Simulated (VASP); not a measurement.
TiSi:

```xyz
8
Lattice="6.5400 0.0000 0.0000 0.0000 3.6400 0.0000 0.0000 0.0000 5.0000" Properties=species:S:1:pos:R:3 pbc="T T T"
Ti    5.3628    2.7300    4.3750
Ti    1.1772    0.9100    0.6250
Ti    4.4472    0.9100    1.8750
Ti    2.0928    2.7300    3.1250
Si    6.3046    2.7300    1.9500
Si    0.2354    0.9100    3.0500
Si    3.0346    2.7300    0.5500
Si    3.5054    0.9100    4.4500
```

The cell was built by a generator and needn't be a form met in nature.

| Item | Value |
| --- | --- |
| Program | VASP 6.6.1 |
| Task | relaxation of cell and atoms |
| Functional | PBE |
| Potentials or basis | VASP PAW PBE potentials, release 64 (Ti_sv, Si) |
| Cutoff | 520 eV |
| k mesh | 3 × 5 × 4 |
| Occupations | gaussian, width 0.15 eV |
| Spin | no spin polarisation |

At the start: pressure 5.3 GPa; volume 14.88 Å³/atom.

Question: Where does the relaxation end?

Answer: Over 7 steps the energy falls by 162.2 meV/atom and the volume is 14.90 Å³/atom (+0.1 %); space group Pnma (No. 62, to 0.05 Å).

The path:
| step | energy change (eV) | largest force (eV/Å) | pressure (GPa) | volume (Å³) |
| --- | --- | --- | --- | --- |
| 1 | 0.0000 | 3.5455 | 5.34 | 119.03 |
| 2 | -0.9619 | 0.3614 | -7.56 | 127.70 |
| 3 | -1.0423 | 0.6281 | -6.72 | 125.61 |
| 4 | -1.2300 | 0.3534 | 3.98 | 116.39 |
| 5 | -1.2659 | 0.2914 | 0.59 | 118.95 |
| 6 | -1.2968 | 0.0450 | 0.18 | 119.17 |
| 7 | -1.2973 | 0.0430 | 0.13 | 119.18 |

Final structure:
```cif
data_structure
_symmetry_space_group_name_H-M 'P 1'
_symmetry_Int_Tables_number 1
_cell_length_a 6.5046
_cell_length_b 3.6430
_cell_length_c 5.0295
_cell_angle_alpha 90.000
_cell_angle_beta 90.000
_cell_angle_gamma 90.000
_cell_volume 119.18
loop_
_atom_site_label
_atom_site_type_symbol
_atom_site_fract_x
_atom_site_fract_y
_atom_site_fract_z
_atom_site_occupancy
Ti1 Ti 0.82560 0.75000 0.87322 1
Ti2 Ti 0.17440 0.25000 0.12678 1
Ti3 Ti 0.67440 0.25000 0.37322 1
Ti4 Ti 0.32560 0.75000 0.62678 1
Si1 Si 0.95549 0.75000 0.35544 1
Si2 Si 0.04451 0.25000 0.64456 1
Si3 Si 0.45549 0.75000 0.14456 1
Si4 Si 0.54451 0.25000 0.85544 1
```

Run time: the PBE cell relaxation behind this (8 atoms in its input) took 2.5 min of wall time on 2 MPI ranks of AMD EPYC 9R45 (Zen 5). The command was `mpirun -np 2 vasp_std > vasp.out`. The host was shared with other jobs, which can slow a run.
